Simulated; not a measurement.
The calculation used DFT PBE, scalar-relativistic, plane waves, PAW. Settings: cutoff 420 eV, Γ-centred meshes spaced at most about 0.3 Å⁻¹, and about 0.25 Å⁻¹ or finer for metals (2π included), Gaussian smearing. No spin polarisation.

Temperature and zero-point effects are left out.

Problem. Order these relaxed structures of ZrF by energy, lowest first, with the energy over the lowest of them.
1. Space group R-3m (No. 166), trigonal, a = 3.022 Å, c = 11.466 Å. Zr has 6 F at 2.59 Å and 6 Zr at 3.02 Å; around F lie 6 Zr at 2.59 Å and 6 F at 3.02 Å.
2. Space group Fm-3m (No. 225), cubic, a = 4.925 Å. Zr has 6 F at 2.46 Å; F has 6 Zr at 2.46 Å.

Solution. 1 (0 meV/atom), 2 (180 meV/atom). Forms: cell 1 R-3m; cell 2 rock salt type, Fm-3m. Counting F atoms around Zr (those within 1.25 times the shortest such distance or 1.15 times the sum of covalent radii): cell 1 has Zr 6; cell 2 has Zr 6. Both come from invented guesses. The lowest form computed isn't among them: it has the litharge type, space group P4/nmm (No. 129), 15.6 Å³/atom and lies 0.69 eV/atom below the best shown.

In R-3m, Fm-3m an odd number of electrons in the primitive cell allows no gap without spin; a larger cell or a magnetic state could open one. A magnetic state wasn't ruled out in cells without spin, among them R-3m, Fm-3m. Cells relaxed within their symmetry can be saddle points. Some types were kept out of the candidates beforehand, so the set may lack a known form.
